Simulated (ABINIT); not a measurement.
A calculation with ABINIT 10.8.3 (patched build) of NbW (native input, structure typed inline):

The input run.abi:

```
pp_dirpath "./"
pseudos "Nb.GGA_PBE-JTH.xml, W.GGA_PBE-JTH.xml"

acell 2.80065031 2.8006503027 3.9932808 Angstrom
rprim
     1.0000000000     0.0000000000     0.0000000000
    -0.4999999995     0.8660254041     0.0000000000
     0.0000000000     0.0000000000     1.0000000000
ntypat 2
znucl 41 74
natom 2
typat 1 2
xred
     0.3333333300     0.6666666700     0.0000000000
     0.6666666700     0.3333333300     0.5000000000

ecut 16.0
pawecutdg 32.0
pawxcdev 0

kptopt 1
ngkpt 11 11 7
nshiftk 1
shiftk 0.0 0.0 0.0

ixc 11

nband 18
occopt 3
tsmear 0.05 eV

nstep 100
tolvrs 1.0e-9

iomode 3
prtwf 0
prteig 0
prtebands 0
prtden 1
prtvha 1
prtvclmb 1
prtpot 1
```

Potentials or basis: JTH PAW PBE v2.0.

Run with:

```sh
$ abinit run.abi > log 2>&1
```

The cell was built by a generator and needn't be a form met in nature.

Problem. Write the same calculation in another form: ASE script, structure typed inline.

Solution. As run:

run.py

```python
import json, os
import numpy as np
from ase.units import GPa
from ase.calculators.abinit import Abinit, AbinitProfile
from ase import Atoms

atoms = Atoms(['Nb', 'W'],
              cell=[[2.80065031, 0.0, 0.0], [-1.40032515, 2.42543431, 0.0], [0.0, 0.0, 3.9932808]],
              scaled_positions=[[0.33333333, 0.66666667, 0.0], [0.66666667, 0.33333333, 0.5]],
              pbc=True)

profile = AbinitProfile(command='abinit', pp_paths=[os.path.abspath('pseudos')])
params = dict(
    pps='pawxml', xc='PBE',
    ecut=435.3822,
    pawecutdg=870.7644,
    pawxcdev=0,
    kptopt=1,
    ngkpt=[11, 11, 7],
    nshiftk=1,
    shiftk=[0.0, 0.0, 0.0],
    ixc=11,
    nband=18,
    occopt=3,
    tsmear=0.05,
    nstep=100,
    tolvrs=1e-09,
    prtwf=0,
    prtden=0,
)

atoms.calc = Abinit(profile=profile, directory='run', **params)
energy = atoms.get_potential_energy()
forces = atoms.get_forces()
stress = atoms.get_stress()
print(f'energy {energy:.6f} eV')
print('forces (eV/A)')
print(np.round(forces, 5))
print('stress (GPa, Voigt, tension positive)', np.round(stress / GPa, 4))
json.dump(dict(energy=energy, forces=forces.tolist(), stress=stress.tolist(), cell=atoms.cell.tolist(), frac=atoms.get_scaled_positions(wrap=False).tolist()), open('results.json', 'w'))
```

Potentials or basis: JTH PAW PBE v2.0.

Run with:

```bash
$ python run.py
```

Both were run:

|  | native input, structure typed inline | ASE script, structure typed inline |
| --- | --- | --- |
| Pressure | 86.2 GPa | 86.2 GPa |
| Band gap on the k mesh | none (metal or under the smearing width) | none (metal or under the smearing width) |
| Valence electrons inside the program's atomic spheres | Nb 10.67; W 12.24 | Nb 10.67; W 12.24 |

Keys that steer only the numerical path or the files written may differ.

Caveat: the pressure on the cell as given is tens of GPa.

Of two timed runs behind this (PBE single point; inputs of 2 atoms), the shorter took 25 s of wall time and the longer 26 s, on one thread of Arm Neoverse V1. The hosts were shared with other jobs, which can slow a run.
